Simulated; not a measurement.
**HgC2Se2N2: reading a single point**

```yaml
crystal:
  lattice:
    - [4.93398, 3.34210, 0.00000]
    - [4.93398, -3.34210, 0.00000]
    - [0.34859, 0.00000, -8.42259]
  atoms:
    - { symbol: Se, position: [0.23562, 0.35094, 0.82820] }
    - { symbol: Se, position: [0.64906, 0.76438, 0.67180] }
    - { symbol: Se, position: [0.76438, 0.64906, 0.17180] }
    - { symbol: Se, position: [0.35094, 0.23562, 0.32820] }
    - { symbol: C, position: [0.51676, 0.24676, 0.89751] }
    - { symbol: C, position: [0.75324, 0.48324, 0.60249] }
    - { symbol: C, position: [0.48324, 0.75324, 0.10249] }
    - { symbol: C, position: [0.24676, 0.51676, 0.39751] }
    - { symbol: Hg, position: [0.11187, 0.88813, 0.75000] }
    - { symbol: Hg, position: [0.88813, 0.11187, 0.25000] }
    - { symbol: N, position: [0.71770, 0.16750, 0.94707] }
    - { symbol: N, position: [0.83250, 0.28230, 0.55293] }
    - { symbol: N, position: [0.28230, 0.83250, 0.05293] }
    - { symbol: N, position: [0.16750, 0.71770, 0.44707] }
```

Method: PBE, no spin polarisation; PAW, plane waves to 420 eV, 5×5×3 Γ-centred mesh, cold occupations (width 0.0145 eV), atoms fixed.

(1) Which atom feels the largest force, and which way?

(2) What does the stress say?

(3) What is the band gap?

(4) What is the formation energy?

Origin: a known structure type with other elements, at an estimated volume, so it need not be a known compound. Caveats: no spin-orbit coupling, which can shift this gap by tenths of an eV; atoms or cell far from equilibrium.

Results:

(1) The largest is on C5 (and as large on other atoms): 4.47 eV/Å, components (2.36, 3.44, -1.60). It makes 1° with the line to a nearest neighbour, N11 at 1.20 Å, pointing towards it.

(2) The pressure is 3.3 GPa (compression positive), so with the atoms held at these fractions the cell would first expand; the forces are large, so a full relaxation may end otherwise. The principal stresses -0.1, 4.7, 5.4 GPa differ, so its shape would change too.

(3) The gap is 0.07 eV, indirect (the least direct gap found is 0.24 eV).

(4) 0.63 eV an atom against the elements' usual phases (free molecules for gases, crystals otherwise, with no correction for O₂ or N₂), so at this geometry it isn't bound against them. Relaxing would lower it.

Time and hardware: the run behind this (14 atoms in its input) took 3 min of wall time on one thread (processor not recorded). The program was a development build.
